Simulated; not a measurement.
## Is this LiTaF6 structure a true minimum?

The structure comes from a generated guess, relaxed at this level; another structure or a mixture of phases may lie lower.

Theory: DFT PBE, scalar-relativistic, plane waves, PAW. Settings: cutoff 420 eV, Γ-centred mesh 6×6×6 on the computed 8-atom cell, Gaussian smearing of 0.02 eV; no spin polarisation.

The cell below (8 atoms, space group P312 (No. 149)) is relaxed within its symmetry.

```yaml
crystal:
  lattice:
    - [5.13079, 0.00000, 0.00000]
    - [-2.56540, 4.44340, 0.00000]
    - [0.00000, 0.00000, 4.79551]
  atoms:
    - { symbol: Li, position: [0.00000, 0.00000, 0.00000] }
    - { symbol: Ta, position: [0.66667, 0.33333, 0.50000] }
    - { symbol: F, position: [0.95338, 0.65089, 0.73602] }
    - { symbol: F, position: [0.69752, 0.04663, 0.73602] }
    - { symbol: F, position: [0.34911, 0.30248, 0.73602] }
    - { symbol: F, position: [0.69752, 0.65089, 0.26398] }
    - { symbol: F, position: [0.95338, 0.30248, 0.26398] }
    - { symbol: F, position: [0.34911, 0.04663, 0.26398] }
```

For the test it was strained at random (σ = 1.5 % a component), the atoms were moved at random (σ = 0.05 Å), and all was relaxed again on a coarse 4×3×3 mesh (in the run’s order of axes) with 0.10 eV smearing, with no symmetry imposed.

Spin–orbit coupling, which can matter for Ta, is left out.

Q: What happens?

A: It returns, within 1 meV/atom of the unmoved cell on that mesh and with the same symmetry when read at 0.1 Å (C2 at 0.01 Å, so small strains and shifts remain). No instability shows in this cell; modes of other wave vectors, which need another repeat, aren't tested.

Wall times with 8 atoms in the input, where recorded: PBE single point, 1.2 s; PBE cell relaxation (2 runs), 7.5 to 17 s each. They ran on 4 threads of Arm Neoverse V1. Launch command: `dft run input.yaml --threads 4 --pin off --max-ram 8192MiB --backend cpu --events-out ev --progress --plain --runs-dir out`. The times give a sense of scale, and aren't a controlled comparison. The hosts were shared, and the program was a development build.
